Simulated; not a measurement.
Structure search for HfSiW3

These are results of DFT PBE, scalar-relativistic, plane waves, PAW, not measurements. Settings: cutoff 420 eV, Γ-centred meshes spaced at most about 0.3 Å⁻¹, and about 0.25 Å⁻¹ or finer for metals (2π included), Gaussian smearing. No spin polarisation.

The zero of energy is the elements' standard structures at the same level; no fitted shifts are applied.

All energies are static (0 K, no zero-point motion). Larger cells and other orderings weren't all tried, so the list isn't exhaustive. Spin–orbit coupling, which can matter for Hf and W, is left out.

Invented guesses were relaxed alike, and ends that match in structure were merged. ΔE counts from the first row. Coordination counts Hf or W atoms around Si (for each partner element, those within 1.25 times its shortest distance or 1.15 times the sum of covalent radii, where it is the nearest in units of that sum or under 1.3). The ends were matched against large subsets of the Crystallography Open Database and the Materials Project, so a missing match doesn't prove that a structure is unreported.

```tsv
#	reached from	type and space group	atoms	Å³/atom	coordination	ΔE (meV/atom)	gap on mesh (eV)	in databases
1	a cell proposed by chemical analogy	Cmmm (No. 65)	10	16.5	Si 10	0	0.00	no match
2	a cell proposed by chemical analogy	I4mm (No. 107)	5	16.5	Si 9	105	0.00	no match
3	LaFeGe3 type (I4mm)	I4mm (No. 107)	5	17.7	Si 9	330	0.00	no match
```

The lowest: Space group Cmmm (No. 65), orthorhombic, a = 4.437 Å, b = 22.882 Å, c = 3.260 Å. Hf is surrounded by 4 Si at 2.80 Å, 2 W at 2.92 Å, 2 Hf at 3.03 Å, 2 Si at 3.05 Å, 2 Hf at 3.26 Å and 2 W at 3.35 Å; Si has 2 W at 2.58 Å, 4 Hf at 2.80 Å, 2 W at 2.93 Å, 2 Hf at 3.05 Å and 2 Si at 3.26 Å; W on a site of symmetry mmm is surrounded by 8 W at 2.75–2.79 Å and 6 W at 3.11–3.26 Å; W on a site of symmetry m2m is surrounded by 6 W at 2.75–2.79 Å, 2 Hf at 2.92 Å, 2 Si at 2.93 Å and 4 W at 3.17–3.26 Å; W on a second site of symmetry m2m has 2 Si at 2.58 Å, 6 W at 2.72–2.75 Å, 4 W at 3.11–3.26 Å and 2 Hf at 3.35 Å; 1 more site not described. Its energy over the elements is −0.13 eV/atom. It lies below the elements, which doesn't yet make it stable against other compounds or structures. An observed structure of this formula, if there is one, may be missing.

```
Hf Si W
1.0
     2.21826  -11.44101    0.00000
     2.21826   11.44101    0.00000
     0.00000    0.00000    3.25969
Hf Si W
2 2 6
Direct
  0.79525 0.20475 0.00000
  0.20475 0.79525 0.00000
  0.31720 0.68280 0.50000
  0.68280 0.31720 0.50000
  0.00000 0.00000 0.00000
  0.09908 0.90092 0.50000
  0.90092 0.09908 0.50000
  0.40485 0.59515 0.00000
  0.50000 0.50000 0.50000
  0.59515 0.40485 0.00000
```

The second: Space group I4mm (No. 107), tetragonal, a = 3.273 Å, c = 15.404 Å. Around Hf lie 5 W at 2.85–2.93 Å, 4 Si at 2.87 Å, 1 W at 3.20 Å and 4 Hf at 3.27 Å; around Si lie 4 W at 2.62 Å, 1 W at 2.81 Å, 4 Hf at 2.87 Å, 4 Si at 3.27 Å and 1 W at 3.35 Å; W on its first site has 4 W at 2.78 Å, 4 Hf at 2.85 Å, 5 W at 3.12–3.27 Å and 1 Si at 3.35 Å; W on its second site has 8 W at 2.78–2.80 Å, 1 Si at 2.81 Å, 1 Hf at 3.20 Å and 4 W at 3.27 Å; 1 more site not described. Counting Hf or W atoms around Si, the first has Si 10 and the second has Si 9. Cells relaxed within their symmetry can be saddle points. Some structure types and database cells were kept out of the candidates from the start, so a known form may be missing.
